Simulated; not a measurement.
**VMo₃S₈ (P-6m2)**

Computed with an electronic-structure code, DFT PBE, scalar-relativistic, plane waves, PAW.

Plane waves to 420 eV, a k mesh through Γ of 12×12×2 on the computed 12-atom cell and Gaussian smearing (0.10 eV); collinear spin from starting moments 0.8 0.0 0.0 0.0 0.0 0.0 0.0 0.0 0.0 0.0 0.0 0.0 μB.

The structure is relaxed at this level of theory with its symmetry kept, and needn't be the ground state of this composition.

Space group P-6m2 (No. 187), hexagonal, a = 3.185 Å, c = 28.926 Å. Around V lie 6 S at 2.36 Å; Mo on a site of symmetry -6m2 is surrounded by 6 S at 2.41 Å; Mo on a site of symmetry 3m is surrounded by 6 S at 2.41 Å; S on its first site has 3 V at 2.36 Å; S on its second site is surrounded by 3 Mo at 2.41 Å; around S on its third site lie 3 Mo at 2.41 Å; 1 more site not described.

* Volume per atom: 21.17 Å³
* Formation energy from the elements' standard states (uncorrected): -0.891 eV/atom
* Kohn–Sham band gap: none (metal)
* Density of states at the Fermi level: 0.7 states/eV per cell
* Orbital (Löwdin) character within 0.5 eV of the Fermi level: V 3d 43 %, Mo 4d 32 %, S 3p 21 %
* Total moment: 0.91 μB per cell
* Moment by site (μB): V1 0.77

Moments started parallel, and an antiferromagnetic order may lie lower. The cell holds layers, chains or molecules and no dispersion correction was added, so their binding is poorly described.

Only this magnetic start was tried.

The cell was found from a structure generator's guess, not taken from experiment. Löwdin shares on free-atom orbitals overweight diffuse shells.

Run times: of two of the runs behind this (inputs of 12 atoms), the shorter needed 2.5 min of wall time and the longer 3.2 min, on 4 threads of Intel Xeon at 2.7 GHz. Among them: PBE cell relaxation, 2.5 min. Launch command: `dft run input.yaml --threads 4 --pin off --max-ram 8192MiB --backend cpu --events-out ev --progress --plain --runs-dir out`. The hosts were shared, and the program was a development build.
